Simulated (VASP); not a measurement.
**AlAs in VASP 6.6.1, single-point calculation**

INCAR

```
NELECT = 8.1
LWAVE = .FALSE.
NSW = 0
PREC = Accurate
NELM = 97
LASPH = .TRUE.
GGA = PE
SIGMA = 0.02
EDIFF = 1E-7
NBANDS = 11
LREAL = Auto
IBRION = -1
ENCUT = 520
ISMEAR = -1
LCHARG = .FALSE.
ISIF = 2
```

KPOINTS

```
KPOINTS created by Atomic Simulation Environment
0
Gamma
4 4 4
0 0 0
```

POSCAR

```
Al As
 1.0000000000000000
     0.0283892464000000    2.8389246378999999    2.8389246378999999
     2.8389246378999999    0.0283892464000000    2.8389246378999999
     2.8389246378999999    2.8389246378999999    0.0283892464000000
 Al  As
   1   1
Cartesian
  0.0041395093027424  0.0041395093027424  0.0041395093027424
  1.4224201212472576  1.4224201212472576  1.4224201212472574
```

The recommended PBE PAW datasets give the neutral cell 8 valence electrons.

Command

```
mpirun -np 1 vasp_std
```

**Question.** How does this run end, and what does it give?

**Answer.** It converged. Results: pressure 6.1 GPa; largest force 0.03 eV/Å.

OSZICAR

```
N       E                     dE             d eps       ncg     rms          rms(c)
DAV:   1     0.145106271530E+02    0.14511E+02   -0.30148E+03   286   0.549E+02
DAV:   2    -0.800836484081E+01   -0.22519E+02   -0.21411E+02   347   0.887E+01
DAV:   3    -0.896853355226E+01   -0.96017E+00   -0.95864E+00   356   0.180E+01
DAV:   4    -0.897553502845E+01   -0.70015E-02   -0.70010E-02   356   0.187E+00
DAV:   5    -0.897565481653E+01   -0.11979E-03   -0.11979E-03   333   0.232E-01    0.332E+00
DAV:   6    -0.875032143478E+01    0.22533E+00   -0.38182E-01   322   0.229E+00    0.193E+00
DAV:   7    -0.871340601853E+01    0.36915E-01   -0.17279E-01   328   0.168E+00    0.715E-01
DAV:   8    -0.871363946542E+01   -0.23345E-03   -0.10737E-02   316   0.514E-01    0.122E-01
DAV:   9    -0.871369961772E+01   -0.60152E-04   -0.36374E-04   339   0.109E-01    0.610E-02
DAV:  10    -0.871381746326E+01   -0.11785E-03   -0.14128E-04   323   0.659E-02    0.827E-03
DAV:  11    -0.871382098171E+01   -0.35184E-05   -0.14157E-05   342   0.175E-02    0.418E-03
DAV:  12    -0.871382108109E+01   -0.99386E-07   -0.13021E-06   330   0.601E-03    0.122E-03
DAV:  13    -0.871382118292E+01   -0.10183E-06   -0.12622E-07   299   0.189E-03    0.108E-03
DAV:  14    -0.871382118116E+01    0.17640E-08   -0.12720E-08   185   0.600E-04
   1 F= -.87138212E+01 E0= -.87135860E+01  d E =-.470337E-03
```

Standard output (part)

```
POSCAR found type information on POSCAR AlAs
 POSCAR found :  2 types and       2 ions
|     You have a (more or less) 'small supercell' and for smaller cells       |
|     it is recommended to use the reciprocal-space projection scheme!        |
|     The real-space optimization is not efficient for small cells and it     |
|     is also less accurate ...                                               |
|     Therefore, set LREAL=.FALSE. in the INCAR file.                         |
 LDA part: xc-table for (Slater+PW92), standard interpolation
 POSCAR, INCAR and KPOINTS ok, starting setup
 WAVECAR not read
 entering main loop
 the old and the new charge density differ
    0.332E+00
```

The cell is charged and sits in a uniform background.

On sound settings PBE gives a gap of 1.37 eV on its mesh and a pressure of 3.3 GPa for the intended cell.

Time and hardware: the VASP run behind this (2 atoms in its input) took 16 s of wall time on one MPI rank of Intel Xeon Platinum 8488C. The host was shared with other jobs, which can slow a run.
